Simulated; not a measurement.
# Relaxing an invented Ca3TlRh structure

These are results of an electronic-structure code, DFT PBE, scalar-relativistic, plane waves, PAW, not measurements. Cutoff 420 eV, Gaussian smearing, Γ-centred meshes. Cell and atoms relax first on a coarse mesh, the cell is then made exact in the group found at 0.06 to 0.08 Å, and last on a converged mesh; the steps can't lower the symmetry of their start. No spin polarisation.

Recipe of this trial structure of Ca3TlRh: random cell by space group and Wyckoff sites (P-1, No. 2). Its size is a rough estimate.

Space group P-1 (No. 2). a = 5.004 Å, b = 5.197 Å, c = 5.376 Å, α = 62.45°, β = 71.86°, γ = 78.77°
```tsv
atom	site	symmetry	x	y	z
Ca	2i	1	0.1840	0.5033	0.2340
Ca	1h	-1	0.5000	0.5000	0.5000
Tl	1b	-1	0.0000	0.0000	0.5000
Rh	1d	-1	0.5000	0.0000	0.0000
```

Energies over the elements count from the elements' standard structures at the same level, with no fitted energy shifts.

Question: What does it relax into?

Answer: The symmetry stays P-1 (No. 2). The volume per atom grows by 25.2 %, from 23.5 to 29.4 Å³. The shortest distance goes from 2.43 Å (Ca–Ca) to 2.75 Å (Ca–Rh). The end is written in a standard setting, so origin, axes and order of atoms can differ from the start's. Conventional cell: a = 4.435 Å, b = 5.920 Å, c = 6.523 Å, α = 101.3°, β = 109.0°, γ = 106.4°. Ca on a site of symmetry 1 is surrounded by 1 Rh at 2.75 Å, 1 Rh at 2.95 Å, 1 Tl at 3.10 Å, 1 Tl at 3.36 Å, 5 Ca at 3.45–3.73 Å and 1 Tl at 3.82 Å; Ca on a site of symmetry -1 is surrounded by 2 Rh at 2.96 Å, 2 Tl at 3.29 Å and 4 Ca at 3.53–3.73 Å; around Tl lie 2 Ca at 3.10 Å, 4 Ca at 3.29–3.36 Å, 2 Rh at 3.48 Å and 2 Ca at 3.82 Å; around Rh lie 2 Ca at 2.75 Å, 4 Ca at 2.95–2.96 Å and 2 Tl at 3.48 Å.

```yaml
crystal:
  lattice:
    - [4.43477, 0.00000, 0.00000]
    - [-1.67603, 5.67817, 0.00000]
    - [-2.12594, -1.96190, 5.84670]
  atoms:
    - { symbol: Ca, position: [0.29738, 0.92839, 0.19489] }
    - { symbol: Ca, position: [0.70262, 0.07161, 0.80511] }
    - { symbol: Ca, position: [0.00000, 0.50000, 0.50000] }
    - { symbol: Tl, position: [0.50000, 0.50000, 0.00000] }
    - { symbol: Rh, position: [0.00000, 0.00000, 0.50000] }
```

Question: How does it come out in energy, and is it a metal?

Answer: The energy over the elements is −0.23 eV/atom. The gap on the 8×6×6 mesh of the 5-atom cell is 0 eV (a metal).

The last run used Gaussian smearing of 0.10 eV. These runs have no spin–orbit coupling, which can matter for Tl. Symmetry constrained the relaxation, so the result can be a saddle point. Another cell of the same search, in P6_3/m, lies 108 meV/atom lower, so this cell isn't the stable form at this level.

Wall time of the runs, where recorded: PBE single point (5 atoms), 57 s; PBE cell relaxation (3 runs, 5 to 10 atoms), 3 to 8 min each. They ran on one thread of Intel Xeon at 2.7 GHz. Launch command: `dft run input.yaml --threads 1 --pin off --max-ram 2560MiB --backend cpu --events-out ev --progress --plain --runs-dir out`. The times give a sense of scale, and aren't a controlled comparison. The hosts were shared, so the times are rough. The program was a development build.
